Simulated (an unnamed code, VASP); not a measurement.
# HC10 (C(111) slab, H on the bottom face) in two plane-wave programs

Wanted: the spread between two codes on one cell, functional and k mesh. The cell is taken from a series of runs on this material, whose earlier steps may have relaxed, scaled, displaced or heated it; both programs get it as it stands.

Program: the unnamed code. Level of theory: plane waves, with VASP 6.6.1 beside it; PBE with D4. Results are calculated unless marked as measured.

## (1) Set-up

The cell holds 99 atoms: 90 C and 9 H. Its edges and angles: a = 7.567 Å, b = 7.567 Å, c = 21.842 Å, α = 90.0°, β = 90.0°, γ = 120.0°. It derives from C (diamond-structure). As first built, before any earlier steps moved the atoms or strained the cell (in the runner's words): diamond-structure C (a = 3.567 A), (111) slab of 10 atomic planes, 3 x 3 surface cells, H on the broken bonds of the bottom face; displaced by a Gaussian of 0.02 A. Vacuum lies along c.

## (2) VASP: single point, PBE with D4

A single point takes one fixed geometry, so differences don't come from the geometry; what else differs is listed under the comparison.

Lines of VASP's logs that name or quote its potential files are left out.

Input file INCAR:

```
SYSTEM = HC10
PREC = Accurate
ENCUT = 520
EDIFF = 1E-06
NELM = 120
ISMEAR = 0
SIGMA = 0.05
LREAL = Auto
ALGO = Normal
GGA = PE
IVDW = 13
NBANDS = 256
LORBIT = 11
LWAVE = .FALSE.
LCHARG = .FALSE.
ISIF = 2
LASPH = .TRUE.
GGA_COMPAT = .FALSE.
KPAR = 4
```

Input file POSCAR:

```
HC10
1.0
    7.5667500000      0.0000000000      0.0000000000
   -3.7833700000      6.5530000000      0.0000000000
    0.0000000000      0.0000000000     21.8424900000
C H
90 9
Direct
    0.4463600000      0.8941100000      0.3478600000
    0.3301300000      0.9998400000      0.3252600000
    0.2244100000      0.7809300000      0.4422000000
    0.4443200000      0.8906400000      0.4185400000
    0.3325600000      0.0011300000      0.5373900000
    0.2272300000      0.7823700000      0.5138200000
    0.4477600000      0.8907200000      0.6318300000
    0.3286800000      0.9987700000      0.6090300000
    0.2260600000      0.7832000000      0.7254300000
    0.4460800000      0.8918900000      0.7025000000
    0.4446400000      0.5542300000      0.3487600000
    0.3386700000      0.6693800000      0.3247000000
    0.2186900000      0.4422300000      0.4423700000
    0.4448400000      0.5547000000      0.4188300000
    0.3347600000      0.6684800000      0.5366200000
    0.2248400000      0.4462800000      0.5125400000
    0.4448500000      0.5553000000      0.6313100000
    0.3297500000      0.6636800000      0.6078800000
    0.2207500000      0.4488500000      0.7247300000
    0.4458400000      0.5578900000      0.7003600000
    0.7803900000      0.8881600000      0.3473100000
    0.6634800000      0.0014200000      0.3274000000
    0.5536400000      0.7803000000      0.4429800000
    0.7769300000      0.8887900000      0.4189100000
    0.6630200000      0.0018100000      0.5368900000
    0.5488700000      0.7756700000      0.5133900000
    0.7724000000      0.8900300000      0.6306100000
    0.6681500000      0.9955200000      0.6068900000
    0.5565300000      0.7772000000      0.7252300000
    0.7762400000      0.8802000000      0.7012000000
[... 63 atom lines left out ...]
    0.3329000000      0.3309500000      0.2755900000
    0.6640300000      0.6640400000      0.2743800000
    0.0026900000      0.0027200000      0.2750000000
    0.6698000000      0.3346200000      0.2742800000
    0.9959500000      0.6630300000      0.2767500000
    0.0034100000      0.3312300000      0.2764000000
```

Input file KPOINTS:

```
Automatic mesh
0
Gamma
2 2 1
0 0 0
```

PAW data sets: C and H (PBE family, release 64).

Launch:

```sh
mpirun -np 8 vasp_std
```

Numbers of over 12 decimals in the logs are rounded to 6 here.

The program printed:

```text
[banner, memory and clock lines left out]
running    8 mpi-ranks, on    1 nodes
[...]
|                                                                             |
|           W    W    AA    RRRRR   N    N  II  N    N   GGGG   !!!           |
|           W    W   A  A   R    R  NN   N  II  NN   N  G    G  !!!           |
|           W    W  A    A  R    R  N N  N  II  N N  N  G       !!!           |
|           W WW W  AAAAAA  RRRRR   N  N N  II  N  N N  G  GGG   !            |
|           WW  WW  A    A  R   R   N   NN  II  N   NN  G    G                |
|           W    W  A    A  R    R  N    N  II  N    N   GGGG   !!!           |
|                                                                             |
|     For optimal performance we recommend to set                             |
|       NCORE = 2 up to number-of-cores-per-socket                            |
|     NCORE specifies how many cores store one orbital (NPAR=cpu/NCORE).      |
|     This setting can greatly improve the performance of VASP for DFT.       |
|     The default, NCORE=1 might be grossly inefficient on modern             |
|     multi-core architectures or massively parallel machines. Do your        |
|     Unfortunately you need to use the default for GW and RPA                |
|     calculations (for HF NCORE is supported but not extensively tested      |
|     yet).                                                                   |
|                                                                             |

 LDA part: xc-table for (Slater+PW92), standard interpolation
 POSCAR, INCAR and KPOINTS ok, starting setup
[...]
entering main loop
       N       E                     dE             d eps       ncg     rms          rms(c)
DAV:   1     0.219421174028E+04    0.21942E+04   -0.17970E+05  2080   0.131E+03
DAV:   2    -0.607312872129E+03   -0.28015E+04   -0.26630E+04  2640   0.307E+02
DAV:   3    -0.853658174909E+03   -0.24635E+03   -0.24257E+03  2560   0.863E+01
DAV:   4    -0.861423699303E+03   -0.77655E+01   -0.77217E+01  2904   0.161E+01
[...]
DAV:  38    -0.827013167953E+03   -0.33985E-05   -0.17300E-07  1672   0.443E-04    0.172E-03
DAV:  39    -0.827013169893E+03   -0.19401E-05   -0.17635E-07  1672   0.383E-04    0.839E-04
DAV:  40    -0.827013170207E+03   -0.31372E-06   -0.42851E-08  1688   0.240E-04
   1 F= -.84423518E+03 E0= -.84419156E+03  d E =-.872296E-01
```

Parts of OUTCAR (step 2):

```text
  FREE ENERGIE OF THE ION-ELECTRON SYSTEM (eV)
  ---------------------------------------------------
  free  energy   TOTEN  =      -844.2351791346 eV

  energy  without entropy=     -844.1479495389  energy(sigma->0) =     -844.19156434
```

## (3) the unnamed code: single point, PBE with D4

The unnamed code runs on its default PAW (the set named soft_2) files.

The same cell, functional, mesh and smearing now go to the unnamed code, which takes its cutoff from its data sets.

Input file input.yaml:

```yaml
crystal:
  lattice:
    - [7.56675, 0.0, 0.0]
    - [-3.78337, 6.553, 0.0]
    - [0.0, 0.0, 21.84249]
  atoms:
    - { symbol: C, position: [0.44636, 0.89411, 0.34786] }
    - { symbol: C, position: [0.33013, 0.99984, 0.32526] }
    - { symbol: C, position: [0.22441, 0.78093, 0.4422] }
    - { symbol: C, position: [0.44432, 0.89064, 0.41854] }
    - { symbol: C, position: [0.33256, 0.00113, 0.53739] }
    - { symbol: C, position: [0.22723, 0.78237, 0.51382] }
    - { symbol: C, position: [0.44776, 0.89072, 0.63183] }
    - { symbol: C, position: [0.32868, 0.99877, 0.60903] }
    - { symbol: C, position: [0.22606, 0.7832, 0.72543] }
    - { symbol: C, position: [0.44608, 0.89189, 0.7025] }
    - { symbol: C, position: [0.44464, 0.55423, 0.34876] }
    - { symbol: C, position: [0.33867, 0.66938, 0.3247] }
    - { symbol: C, position: [0.21869, 0.44223, 0.44237] }
    - { symbol: C, position: [0.44484, 0.5547, 0.41883] }
    - { symbol: C, position: [0.33476, 0.66848, 0.53662] }
    - { symbol: C, position: [0.22484, 0.44628, 0.51254] }
    - { symbol: C, position: [0.44485, 0.5553, 0.63131] }
    - { symbol: C, position: [0.32975, 0.66368, 0.60788] }
    - { symbol: C, position: [0.22075, 0.44885, 0.72473] }
    - { symbol: C, position: [0.44584, 0.55789, 0.70036] }
    - { symbol: C, position: [0.78039, 0.88816, 0.34731] }
    - { symbol: C, position: [0.66348, 0.00142, 0.3274] }
    - { symbol: C, position: [0.55364, 0.7803, 0.44298] }
    - { symbol: C, position: [0.77693, 0.88879, 0.41891] }
    - { symbol: C, position: [0.66302, 0.00181, 0.53689] }
    - { symbol: C, position: [0.54887, 0.77567, 0.51339] }
    - { symbol: C, position: [0.7724, 0.89003, 0.63061] }
    - { symbol: C, position: [0.66815, 0.99552, 0.60689] }
    - { symbol: C, position: [0.55653, 0.7772, 0.72523] }
    - { symbol: C, position: [0.77624, 0.8802, 0.7012] }
[... 63 atom lines left out ...]
    - { symbol: H, position: [0.3329, 0.33095, 0.27559] }
    - { symbol: H, position: [0.66403, 0.66404, 0.27438] }
    - { symbol: H, position: [0.00269, 0.00272, 0.275] }
    - { symbol: H, position: [0.6698, 0.33462, 0.27428] }
    - { symbol: H, position: [0.99595, 0.66303, 0.27675] }
    - { symbol: H, position: [0.00341, 0.33123, 0.2764] }
kpoints:
  mp_grid: { grid: [2, 2, 1] }
hamiltonian:
  xc: pbe
  dispersion: d4
scf:
  occupations: { method: gaussian, width: 0.05 }
output:
  forces: true
  populations: intrinsic
  dos:
    method: { smearing: { sigma: 0.1 } }
    de: 0.1
    projected:
      site_lists: { C: [C], H: [H], hydrogen: [90, 91, 92, 93, 94, 95, 96, 97, 98] }
  eigenvalues: true
  write_density: true
  write_potential: true
  volumetric_format: npy
```

Launch:

```sh
dft run input.yaml --threads 4 --pin off --max-ram 8192MiB --backend cpu --events-out ev --progress --plain --runs-dir out
```

The program printed:

```text
Engine: dft, x86_64-unknown-linux-gnu
Pseudopotentials: kind: paw
Pseudopotential: C, paw, valence charge 4, recommended cutoff 420 eV (normal), C.paw
Pseudopotential: H, paw, valence charge 1, recommended cutoff 420 eV (normal), H.paw
Functional definition: PBE
  parameter kappa = 0.804
  parameter beta = 0.066725
  exchange = pbe_x(kappa = kappa, mu = beta*pi^2/3)
  correlation = pbe_c(beta = beta)
Crystal: 99 atoms, lattice volume = 1083.058 Å³
Basis set: ecut = 420 eV, 21193 PW (Γ), exchange–correlation on 108×108×300 points (8 copies of the dense FFT grid, shifted against one another)
Bands: 284, of which v1, the nominal top of the filled ones, is band 185 counted from 1 (184 counted from 0)
Symmetry: 1 space group operations
Space group: P1 (ITA 1), of the structure as read, at distance tolerance 1.0e-4 Å
k-points: 4
Non-local potential: C, projectors of the file, l = 0: 2, l = 1: 2, l = 2: 1
Non-local potential: H, projectors of the file, l = 0: 2, l = 1: 1
PAW form: soft (Blöchl's): semilocal exchange-correlation on the pseudo side does not see the compensation charge
PAW one-centre angular grid: C, 110 points (default); XC on 64 Gauss nodes
PAW one-centre angular grid: H, 110 points (default); XC on 64 Gauss nodes
Initial density: superposition of atomic densities (neutral atoms: chi_scale 0, normalization atom), corrected by the library's trained network
Initial wavefunctions: pseudopotential atomic-orbital guess
Functional: x = pbe(κ = 0.804, μ = 0.219515), c = pbe(β = 0.066725)
SCF iter   1: F=—  HF=-22712.354723 eV  |F-HF|=—  |Δ(HF+E_count)|=         —  Δρ=1.88e-2  dr2=2.54e1  ethr=1.77e-3  ⟨swp⟩=8.8  Hψ=6886  notcnv=0  defer=271
preconditioner: auto → LDOS  [insulator: Δε(μ)=0.051 eV  Ē_g=16.115 eV  σ=0.050 eV  W_gap=0.51  n_scr=224 (ndim 8)  ℏωp=21.7 eV  f_vac=0.438  D(μ)=31.16/eV (n_scr^D=224)  ε∞_Penn≈2.8  β→1.0]
SCF iter   2: F=—  HF=-22713.287924 eV  |F-HF|=—  |Δ(HF+E_count)|=   9.33e-1  Δρ=1.76e-2  dr2=2.62e1  ethr=1.77e-3  ⟨swp⟩=3.2  Hψ=1793  notcnv=0  defer=361
SCF iter   3: F=—  HF=-22711.474836 eV  |F-HF|=—  |Δ(HF+E_count)|=    1.81e0  Δρ=1.02e-2  dr2=4.08e0  ethr=1.77e-3  ⟨swp⟩=2.5  Hψ=1337  notcnv=0  defer=357
SCF iter   4: F=—  HF=-22711.373072 eV  |F-HF|=—  |Δ(HF+E_count)|=   1.02e-1  Δρ=7.73e-3  dr2=2.96e0  ethr=1.10e-3  ⟨swp⟩=3.8  Hψ=1818  notcnv=0  defer=360
SCF iter   5: F=—  HF=-22711.105803 eV  |F-HF|=—  |Δ(HF+E_count)|=   2.67e-1  Δρ=5.39e-3  dr2=1.44e0  ethr=8.03e-4  ⟨swp⟩=3.0  Hψ=1193  notcnv=0  defer=360
SCF iter   6: F=—  HF=-22711.031807 eV  |F-HF|=—  |Δ(HF+E_count)|=   7.40e-2  Δρ=4.42e-3  dr2=1.03e0  ethr=3.91e-4  ⟨swp⟩=2.8  Hψ=1341  notcnv=0  defer=360
SCF iter   7: F=—  HF=-22710.966329 eV  |F-HF|=—  |Δ(HF+E_count)|=   6.55e-2  Δρ=4.13e-3  dr2=5.22e-1  ethr=2.80e-4  ⟨swp⟩=4.2  Hψ=1269  notcnv=0  defer=360
SCF iter   8: F=—  HF=-22710.909118 eV  |F-HF|=—  |Δ(HF+E_count)|=   5.72e-2  Δρ=2.47e-3  dr2=2.13e-1  ethr=1.42e-4  ⟨swp⟩=3.8  Hψ=1339  notcnv=0  defer=360
SCF iter   9: F=—  HF=-22710.898760 eV  |F-HF|=—  |Δ(HF+E_count)|=   1.04e-2  Δρ=1.59e-3  dr2=9.02e-2  ethr=5.77e-5  ⟨swp⟩=5.8  Hψ=2276  notcnv=0  defer=357
SCF iter  10: F=—  HF=-22710.891668 eV  |F-HF|=—  |Δ(HF+E_count)|=   7.09e-3  Δρ=1.25e-3  dr2=4.69e-2  ethr=2.44e-5  ⟨swp⟩=2.0  Hψ=1387  notcnv=0  defer=357
SCF iter  11: F=—  HF=-22710.889950 eV  |F-HF|=—  |Δ(HF+E_count)|=   1.72e-3  Δρ=9.28e-4  dr2=2.39e-2  ethr=1.27e-5  ⟨swp⟩=3.0  Hψ=1262  notcnv=0  defer=357
SCF iter  12: F=—  HF=-22710.888767 eV  |F-HF|=—  |Δ(HF+E_count)|=   1.18e-3  Δρ=6.48e-4  dr2=9.72e-3  ethr=6.48e-6  ⟨swp⟩=2.0  Hψ=1279  notcnv=0  defer=357
SCF iter  13: F=—  HF=-22710.887745 eV  |F-HF|=—  |Δ(HF+E_count)|=   1.02e-3  Δρ=4.45e-4  dr2=3.72e-3  ethr=2.63e-6  ⟨swp⟩=2.2  Hψ=1474  notcnv=0  defer=357
SCF iter  14: F=—  HF=-22710.887712 eV  |F-HF|=—  |Δ(HF+E_count)|=   3.25e-5  Δρ=2.83e-4  dr2=1.46e-3  ethr=1.01e-6  ⟨swp⟩=2.0  Hψ=1253  notcnv=0  defer=357
SCF iter  15: F=—  HF=-22710.887627 eV  |F-HF|=—  |Δ(HF+E_count)|=   8.57e-5  Δρ=2.04e-4  dr2=7.42e-4  ethr=3.96e-7  ⟨swp⟩=2.0  Hψ=1263  notcnv=0  defer=357
SCF iter  16: F=—  HF=-22710.887594 eV  |F-HF|=—  |Δ(HF+E_count)|=   3.29e-5  Δρ=1.31e-4  dr2=2.59e-4  ethr=2.01e-7  ⟨swp⟩=2.0  Hψ=1284  notcnv=0  defer=358
SCF iter  17: F=—  HF=-22710.887615 eV  |F-HF|=—  |Δ(HF+E_count)|=   2.11e-5  Δρ=9.21e-5  dr2=1.29e-4  ethr=7.01e-8  ⟨swp⟩=2.5  Hψ=1470  notcnv=0  defer=358
SCF iter  18: F=—  HF=-22710.887607 eV  |F-HF|=—  |Δ(HF+E_count)|=   8.21e-6  Δρ=6.17e-5  dr2=6.65e-5  ethr=3.50e-8  ⟨swp⟩=2.0  Hψ=1207  notcnv=0  defer=358
SCF iter  19: F=—  HF=-22710.887201 eV  |F-HF|=—  |Δ(HF+E_count)|=   4.05e-4  Δρ=3.70e-5  dr2=2.56e-5  ethr=1.80e-8  ⟨swp⟩=2.0  Hψ=1305  notcnv=0  defer=358
SCF iter  20: F=—  HF=-22710.887207 eV  |F-HF|=—  |Δ(HF+E_count)|=   5.50e-6  Δρ=2.37e-5  dr2=1.06e-5  ethr=6.93e-9  ⟨swp⟩=2.0  Hψ=1279  notcnv=0  defer=358
[...]
k-point 2: bands = [... 181 lower, 4.6444, 4.6734, 4.7050, 4.7096, 4.7756, 4.8012, 4.8348, 4.9282, ... 95 higher]
  k-point 3: bands = [... 181 lower, 4.6417, 4.6715, 4.7103, 4.7353, 4.7649, 4.8058, 4.8271, 4.9009, ... 95 higher]
--- intrinsic populations: 99 sites ---
  site symbol       q [e]
     0      C      3.9801
     1      C      4.1682
     2      C      4.0001
     3      C      3.9999
     4      C      3.9906
     5      C      3.9990
     6      C      3.9618
     7      C      4.0049
     8      C      4.0275
     9      C      4.0236
    10      C      3.9797
    11      C      4.1492
    12      C      3.9962
    13      C      4.0021
    14      C      3.9909
    15      C      3.9973
    16      C      3.9822
    17      C      4.0021
    18      C      4.0195
    19      C      4.0207
    20      C      3.9791
    21      C      4.1422
    22      C      3.9990
    23      C      4.0034
[...]
91      H      0.8662
    92      H      0.8769
    93      H      0.8306
    94      H      0.8537
    95      H      0.8575
    96      H      0.8474
    97      H      0.8408
    98      H      0.8298
  spilling = -0.000000 (of n_electrons = 369.000000)
```

Run time: 40 s. Hardware: 4 threads of Intel Xeon 6975P-C (Granite Rapids), shared host; peak memory 5.7 GiB.

In the SCF lines HF is the Harris–Foulkes energy and dr2 the Hartree energy of the density residual, in eV; the loop may stop once dr2 is under the threshold and the program's other checks hold. Hψ counts applications of the Hamiltonian.

## (4) Differences

Known differences besides the potentials themselves: the cutoff is 420 eV in the unnamed code and 520 eV in VASP (PREC = Accurate, projectors in real space). Total energies have different zeros and are not compared.

Forces on 10 of the 99 atoms, those with the largest forces and the largest differences (eV/Å; atoms numbered as in POSCAR):

```
atom         unnamed x, y, z            VASP x, y, z
 C10    0.597, -0.843, 4.445    0.600, -0.856, 4.434
 C19   0.984, -1.089, -4.167   0.998, -1.098, -4.130
 C20   -0.414, -0.332, 5.258   -0.420, -0.338, 5.265
 C30    -1.084, 1.768, 4.921    -1.083, 1.776, 4.916
 C39    0.256, 0.242, -4.475    0.261, 0.251, -4.438
 C40    -0.082, 0.134, 5.286    -0.080, 0.138, 5.291
 C59    0.353, 0.134, -4.202    0.364, 0.141, -4.167
 C60   -0.359, -1.281, 5.898   -0.369, -1.284, 5.905
 C79  -0.955, -0.594, -4.360  -0.964, -0.596, -4.325
 C90    -0.507, 0.627, 5.453    -0.511, 0.639, 5.462
```

The forces differ by 10 meV/Å r.m.s., which is 0.7 % of the r.m.s. force of 1.435 eV/Å (both taken over all components). Where the cell holds vacuum, a pressure given here is an average over it and none of the material.

## (5) Summary of results

- r.m.s. force difference (single point, PBE with D4): 0.72 % of the r.m.s. force

In words: The r.m.s. force difference is 0.72 % of the r.m.s. force (single point, PBE with D4), within the 3 % picked in this series as the mark of a large difference. Such differences can come from data sets, numerical settings and the points named under the comparisons, not from the functional's error against experiment.

[Lines on the potential files, build, host, timing and source positions are cut from VASP's logs without a mark.]

[Logs are printed without paths, hosts, clocks, repeated set-up lines and the standing remarks that a program may print on its own settings, such as how far it seeks lower states.]

[Hosts, paths, dates, database ids (printed as entryN), source tags and the programs' standing remarks are cut or masked in the printed files.]

[VASP runs that did not converge can be left out without a line of their own.]
